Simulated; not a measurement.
The computed numbers are results of r²SCAN, scalar-relativistic (no spin polarisation) in a plane-wave PAW code at 500 eV, Γ-centred 10×10×10 mesh, 0.05 eV Gaussian smearing; PAW files: the program's generated set soft_2.

A crystal of composition XTe, relaxed at this level of theory, gives this pattern between 10° and 80°.

Cu Kα1 powder pattern (kinematic, no thermal factors).
2θ (°) (relative intensity): 23.01 (9), 32.77 (100), 40.43 (3), 47.03 (19), 52.98 (5), 58.50 (39), 68.70 (12), 73.52 (2), 78.22 (17)

Which lattice and cell does the pattern come from?

Cubic, space group Pm-3m (No. 221), a = 3.861 Å, b = 3.861 Å, c = 3.861 Å, α = 90.00°, β = 90.00°, γ = 90.00°. The line positions fix the lattice at most, not the space group, and lines under 1 % of the strongest aren't listed; this is the group of the computed cell.

The calculation on XTe, where X is one element, gave:

```
Band gap                                              : zero (metallic)
Density of states at the Fermi level                  : 0.40 states/(eV·atom)
Bader charges                                         : X 1.20; Te -1.20 e
f electrons (orthogonalised atomic orbitals)          : X 0.45
Formation energy from the elements (0 K, uncorrected) : -1.24 eV/atom
Bulk modulus (Birch–Murnaghan)                        : 87 GPa
Pressure derivative B0′                               : 4.3
```

Sites: X on 1a, Te on 1b.

Which element is X?
A. Ac
B. Ra
C. Th
D. Pa

C. X is Th, so the compound is ThTe.

The start was a prototype's sites filled with these elements; the Crystallography Open Database holds the compound in this structure.

These numbers lack spin–orbit coupling.

Run times: 6 of the runs behind this (r2SCAN single point; inputs of 2 atoms) took 6.4 to 25 s of wall time each (median 6.9 s), on 2 threads (processor not recorded). The program was a development build.
